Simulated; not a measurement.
All numbers below come from DFT PBE, scalar-relativistic, plane waves, PAW. All cells share a 420 eV cutoff and Γ-centred k meshes spaced at most about 0.3 Å⁻¹ (about 0.25 or finer for metals, 2π included). No spin polarisation in the final relaxations.

Temperature and zero-point effects are left out.

Compare these two cells of GaAg₃S₂, each relaxed at this level.

A.

```yaml
crystal:
  lattice:
    - [4.84860, 0.00000, 0.00000]
    - [-2.42430, 4.19901, 0.00000]
    - [0.00000, 0.00000, 9.10255]
  atoms:
    - { symbol: Ga, position: [0.00000, 0.00000, 0.00000] }
    - { symbol: Ag, position: [0.33333, 0.66667, 0.00000] }
    - { symbol: Ag, position: [0.66667, 0.33333, 0.00000] }
    - { symbol: Ag, position: [0.00000, 0.00000, 0.50000] }
    - { symbol: S, position: [0.00000, 0.00000, 0.24470] }
    - { symbol: S, position: [0.00000, 0.00000, 0.75530] }
```

B.

```yaml
crystal:
  lattice:
    - [5.15066, 0.00000, 0.00000]
    - [0.00000, 5.15066, 0.00000]
    - [0.00000, 0.00000, 5.34214]
  atoms:
    - { symbol: Ga, position: [0.00000, 0.00000, 0.50000] }
    - { symbol: Ag, position: [0.50000, 0.50000, 0.50000] }
    - { symbol: Ag, position: [0.50000, 0.50000, 0.00000] }
    - { symbol: Ag, position: [0.00000, 0.00000, 0.00000] }
    - { symbol: S, position: [0.00000, 0.50000, 0.00000] }
    - { symbol: S, position: [0.50000, 0.00000, 0.00000] }
```

**Question.** Which form is favoured at zero pressure, and by what margin per atom?

**Answer.** B is lower, by 15 meV/atom. A has space group P6/mmm (No. 191), 30.9 Å³/atom and no gap on its mesh; B has space group P4/mmm (No. 123), 23.6 Å³/atom and no gap. Counting S atoms around Ag and Ga (those within 1.25 times the shortest such distance or 1.15 times the sum of covalent radii; the shortest distance is added where it is long for a bond; a slash parts the counts of unlike sites), A has Ga 2, Ag 2/6 from 3.6 Å and B has Ga 8 from 3.7 Å, Ag 4/8 from 3.7 Å. The denser one is the lower, and pressure would at first widen the difference. Even the lower one lies +0.32 eV/atom against the reference forms of the elements (uncorrected), so neither is stable at this level. In A, Ga has 2 S at 2.23 Å and 6 Ag at 2.80 Å; Ag on a site of symmetry -6m2 is surrounded by 3 Ag at 2.80 Å, 3 Ga at 2.80 Å and 6 S at 3.58 Å; S has 1 Ga at 2.23 Å, 1 Ag at 2.32 Å and 6 Ag at 3.58 Å; 1 more site not described. In B, Ga has 2 Ag at 2.67 Å; Ag on its first site has 2 Ag at 2.67 Å; around S lie 4 Ag at 2.58 Å; 2 more sites not described. Both come from invented guesses. A third cell relaxed alike, in P6/mmm, lies 205 meV/atom below the lower of the two.

The k mesh leaves some 4 meV/atom of noise in the energy of each metallic cell. Cells relaxed within their symmetry can be saddle points.

Time and hardware: 3 of the runs behind this (PBE cell relaxation; inputs of 6 atoms) took 31 to 74 s of wall time each, on one thread of AMD EPYC 7R13 (Zen 3). Launch command: `dft run input.yaml --threads 1 --pin off --max-ram 2560MiB --backend cpu --events-out ev --progress --plain --runs-dir out`. The hosts were shared, so the times are rough. The program was a development build.
